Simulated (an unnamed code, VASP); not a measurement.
## SiC in VASP and in the unnamed code

The input INCAR:

```
ALGO = Normal ; EDIFF = 1E-6
EDIFFG = -0.04 ; ENCUT = 600
GGA = PE ; IBRION = 2
ISIF = 3 ; ISMEAR = 0
LASPH = T ; LCHARG = F
LREAL = F ; LWAVE = F
NELM = 100 ; NSW = 90
PREC = Accurate ; SIGMA = 0.1
```

File KPOINTS:

```
k-points
0
Gamma
  6 6 4
```

POSCAR

```
SiC
1.0
    2.5823837900      0.0000000000      0.0000000000
   -1.2911919000      2.2364099700      0.0000000000
    0.0000000000      0.0000000000      4.8500170000
Si C
1 1
Direct
    0.0000000000      0.0000000000      0.0000000000
    0.0000000000      0.0000000000      0.5000000000
```

Input for the unnamed code:

```yaml
crystal:
  lattice:
    - [2.58238379, 0.0, 0.0]
    - [-1.2911919, 2.23640997, 0.0]
    - [0.0, 0.0, 4.850017]
  atoms:
    - { symbol: Si, position: [0.0, 0.0, 0.0] }
    - { symbol: C, position: [0.0, 0.0, 0.5] }
basis:
  ecutwfc: 420
kpoints:
  mp_grid: { grid: [6, 6, 4] }
hamiltonian:
  xc: pbe
scf:
  occupations: { method: gaussian, width: 0.1 }
  lower_state_search: "off"
output:
  forces: true
  stress: true
  eigenvalues: true
relax:
  adjacent_minimum: "off"
  f_tol: 0.04
  max_steps: 70
  cell: { stress_tol: 0.4 }
```

Alike in both runs: task relaxation of cell and atoms; functional PBE; k mesh 6 × 6 × 4; occupations gaussian, width 0.1 eV; no spin polarisation.

```csv
,VASP,unnamed code
version,VASP 6.6.1,unnamed code
potentials or method,"VASP PAW PBE potentials, release 64 (Si, C)","scalar-relativistic, plane waves, PAW"
plane-wave cutoff (eV),600,420
valence electrons in the cell,8,8
```

|  | VASP | unnamed code | unnamed code less VASP |
| --- | --- | --- | --- |
| gap on the k mesh at the Fermi level, each at its own relaxed structure (eV) | none | none | - |
| relaxed volume (Å³/atom) | 10.45 | 10.46 | +0.009 |
| relaxed cell length with the largest relative difference (Å) | 2.504 | 2.504 | +0.0009 |
| energy change over the relaxation (meV/atom) | -681 | -681 | +0.7 |

A gap of «none» marks a metal or a gap that the smearing closes.

Caveats: the k mesh is coarse (spacing up to 0.47 Å⁻¹), so the values aren't converged; the volume moved by over 15 % (VASP).

Cost of the runs:

|  | VASP | unnamed code |
| --- | --- | --- |
| wall time | not given | 6.2 s |
| run on | 1 core | 1 thread |
| processor | AMD EPYC 7R43 (Zen 3) | Intel Xeon at 2.7 GHz |
| launch command | `mpirun -np 1 vasp_std > vasp.out` | `dft run input.yaml --threads 1 --pin off --max-ram 2560MiB --backend cpu --events-out ev --progress --plain --runs-dir out` |

Each time is that of a single run on a host shared with other jobs, which can slow it. The unnamed code's time covers its whole relaxation, of 8 steps. The unnamed code was a development build.
